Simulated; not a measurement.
**14N nuclear quadrupole resonance in TaNO at a changed volume**

Cell: a COD entry, relaxed with PBE at fixed cell and then changed (volume scaled by 1.06, ions relaxed).

Space group C2/m (No. 12); a = 13.2409, b = 3.9672, c = 6.8573 Å, β = 107.41°.

| site | Wyckoff | site symmetry | x | y | z |
| --- | --- | --- | --- | --- | --- |
| Ta1 | 4i | m | 0.6040 | 0.0000 | 0.2128 |
| Ta3 | 4i | m | 0.3121 | 0.0000 | 0.1913 |
| N5 | 4i | m | 0.7580 | 0.0000 | 0.1459 |
| N7 | 4i | m | 0.4463 | 0.0000 | 0.1383 |
| O9 | 4i | m | 0.1314 | 0.0000 | 0.2107 |
| O11 | 4i | m | 0.3572 | 0.0000 | 0.4912 |

One atom of each set is listed; the run and its k-mesh use a cell of 12 atoms with edges of 6.91, 6.91, 6.86 Å.

The numbers come from a DFT calculation (PBE, plane waves and PAW, scalar-relativistic, 420 eV cutoff, Γ-centred 8×8×5 k-points, Fermi–Dirac smearing 0.02 eV).

14N: I = 1, Q = 20.44 mb (year-2017 value). Static lattice, zero field.

Sites with a gradient: N5 (2 atoms; 4 Ta at 2.10–2.22 Å); N7 (2 atoms; 3 Ta at 1.92–2.30 Å).

Task: The simulated spectrum has lines at 0.0688, 0.207, 0.216, 0.276, 0.553, 0.769 MHz. Sort them into the sets that belong together, and say which site each set most likely comes from.

Result: For I = 1 the lines are ν± = (3/4)|C_Q|(1 ± η/3) and ν₀ = |C_Q|η/2. N5: 0.0688, 0.207, 0.276 MHz (|C_Q| = 0.322 MHz, η = 0.43). N7: 0.216, 0.553, 0.769 MHz (|C_Q| = 0.881 MHz, η = 0.49).

The sites follow from the calculation. Like point charges on the first shell alone (each adding as 1/d³) would give the same order.

Without spin–orbit coupling the gradients at and beside Ta can be off by some per cent, at some sites by more. At this changed cell the PBE pressure is -9 GPa.

Run time: the run behind this (12 atoms in its input) took 53 s (wall time) on 4 threads of Intel Xeon 6975P-C (Granite Rapids), with a peak memory of 1.2 GiB. Command: `dft run input.yaml --threads 4 --pin off --max-ram 8192MiB --backend cpu --events-out ev --progress --plain --runs-dir out`. The host was shared with other jobs. The program was a development build.
